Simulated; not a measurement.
Structure optimisation: platinum, bcc

Method: DFT, RPBE, plane waves (420 eV) with PAW, scalar-relativistic. The PAW files were generated under PBE, with cores re-solved for the functional.

k-point mesh 14×14×14, Fermi-Dirac smearing 0.1 eV, no spin polarisation. Cell and atoms relax.

Starting structure:

```xyz
1
Lattice="-1.5569 1.5569 1.5569 1.5569 -1.5569 1.5569 1.5569 1.5569 -1.5569" Properties=species:S:1:pos:R:3 pbc="T T T"
Pt    0.0000    0.0000    0.0000
```

**Question.** What cell does the relaxation end in?

**Answer.** Im-3m with a = 3.184 Å; 16.13 Å³ per atom against 15.09 at the start (6.9 %).

**Question.** How much energy does the relaxation gain?

**Answer.** 52.9 meV per atom.

Timing: the RPBE relaxation behind this needed 2.7 s of wall time on 2 threads (processor not recorded). The program was a development build.
